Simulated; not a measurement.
This GeS structure is the end of a relaxation. The cell was found from a structure generator's guess, not taken from experiment.

These are results of an electronic-structure code, DFT PBE+D3(BJ), scalar-relativistic, plane waves, PAW, not measurements. Cutoff 420 eV, Γ-centred mesh, Gaussian smearing, no spin polarisation.

The sheet is periodic along a and b; c holds vacuum.

```
Ge S
1.0
     3.48937    0.00000    0.00000
    -1.74469    3.02189    0.00000
     0.00000    0.00000   34.50441
Ge S
2 2
Direct
  0.00000 0.00000 0.20482
  0.66667 0.33333 0.33555
  0.33333 0.66667 0.24410
  0.00000 0.00000 0.37480
```

The zero of energy is the elements' standard structures at the same level; no fitted shifts are applied.

(1) What layer group does it have?

(2) What is its formation energy per atom?

(3) Is it a metal?

## Answers

(1) p3m1 (No. 69). In-plane cell: a = 3.489 Å, b = 3.489 Å, γ = 120.0°, thickness 5.87 Å between the outermost nuclei. Ge at height 0.00 Å has 3 S at 2.43 Å; Ge at height 4.51 Å has 3 S at 2.43 Å; S at height 1.36 Å has 3 Ge at 2.43 Å; S at height 5.87 Å has 3 Ge at 2.43 Å.

(2) −0.195 eV/atom. A negative formation energy is needed for stability but isn't enough: competing phases decide.

(3) No, the gap on the 12×12×1 mesh is 1.25 eV.

The last run used a 12×12×1 mesh for its 4-atom cell and Gaussian smearing of 0.02 eV. Kohn–Sham gaps at this level usually fall short of measured ones. Symmetry constrained the relaxation, so the result can be a saddle point.

Wall-clock times with 4 atoms in the input, where recorded: PBE+D3(BJ) single point, 5.5 s; PBE+D3(BJ) cell relaxation (2 runs), 35 to 77 s each. They ran on one thread of Arm Neoverse V2. Launch command: `dft run input.yaml --threads 1 --pin off --max-ram 2560MiB --backend cpu --events-out ev --progress --plain --runs-dir out`. Each time covers all that its run computed. The hosts were shared, so the times are rough. The program was a development build.
